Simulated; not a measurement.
Computed with DFT PBE, scalar-relativistic, plane waves, PAW. Cutoff 420 eV, Γ-centred meshes of about 0.25 Å⁻¹ or finer for metals and 0.3 Å⁻¹ for insulators (2π included), Gaussian smearing. Collinear spin where magnetic atoms keep a moment.

Temperature and zero-point effects are left out.

Two relaxed structures of SrAlO₄:

A. (ferromagnetic moments up to 0.2 μB)

```cif
data_structure
_symmetry_space_group_name_H-M 'P2/m'
_symmetry_Int_Tables_number 10
_cell_length_a 4.6325
_cell_length_b 3.1514
_cell_length_c 4.9373
_cell_angle_alpha 90.000
_cell_angle_beta 93.118
_cell_angle_gamma 90.000
_cell_volume 71.97
loop_
_atom_site_label
_atom_site_type_symbol
_atom_site_symmetry_multiplicity
_atom_site_Wyckoff_symbol
_atom_site_fract_x
_atom_site_fract_y
_atom_site_fract_z
_atom_site_occupancy
Sr1 Sr 1 a 0.00000 0.00000 0.00000 1
Al1 Al 1 h 0.50000 0.50000 0.50000 1
O1 O 2 n 0.09456 0.50000 0.39151 1
O2 O 2 m 0.46675 0.00000 0.73476 1
```

B. (ferromagnetic moments up to 0.4 μB)

```cif
data_structure
_symmetry_space_group_name_H-M 'C2/m'
_symmetry_Int_Tables_number 12
_cell_length_a 6.5243
_cell_length_b 4.0935
_cell_length_c 6.3008
_cell_angle_alpha 90.000
_cell_angle_beta 110.630
_cell_angle_gamma 90.000
_cell_volume 157.49
loop_
_atom_site_label
_atom_site_type_symbol
_atom_site_symmetry_multiplicity
_atom_site_Wyckoff_symbol
_atom_site_fract_x
_atom_site_fract_y
_atom_site_fract_z
_atom_site_occupancy
Sr1 Sr 2 c 0.00000 0.00000 0.50000 1
Al1 Al 2 b 0.00000 0.50000 0.00000 1
O1 O 4 i 0.09807 0.50000 0.30921 1
O2 O 4 e 0.25000 0.75000 0.00000 1
```

**Question.** Which would you expect to be lower, and how large is the difference?

**Answer.** A is lower, by 87 meV/atom. A has space group P2/m (No. 10), 12.0 Å³/atom and no gap on its mesh; B has space group C2/m (No. 12), 13.1 Å³/atom and no gap. Counting O atoms around Al and Sr (those within 1.25 times the shortest such distance or 1.15 times the sum of covalent radii), A has Sr 8, Al 6 and B has Sr 6, Al 6. A holds O–O pairs (shortest 1.42 Å, as in peroxide); in B the shortest O–O distance is 2.05 Å. The denser one is the lower, and pressure would at first widen the difference. In A, Sr has 8 O at 2.51–2.73 Å; Al has 6 O at 1.92–1.97 Å; O on its first site has 1 O at 1.42 Å, 1 Al at 1.92 Å and 2 Sr at 2.51 Å; 1 more site not described. In B, Sr is surrounded by 6 O at 2.47–2.57 Å; Al is surrounded by 6 O at 1.82–1.93 Å; around O on a site of symmetry m lie 1 Al at 1.82 Å and 3 Sr at 2.47–2.57 Å; 1 more site not described. Both come from trial cells of a structure search, whose lowest cell (P2/c, 14.3 Å³/atom) lies 67 meV/atom below the lower of the two.

The magnetic state reached may not be the lowest. Cells relaxed within their symmetry can be saddle points. Some structure types and database cells were kept out of the candidates from the start, so a known form may be missing.

Time and hardware: 3 of the runs behind this (PBE cell relaxation; inputs of 6 to 12 atoms) took 6 to 8.2 min of wall time each, on one thread of Intel Xeon Platinum 8259CL (Skylake/Cascade Lake). Launch command: `dft run input.yaml --threads 1 --pin off --max-ram 2560MiB --backend cpu --events-out ev --progress --plain --runs-dir out`. The hosts were shared, so the times are rough. The program was a development build.
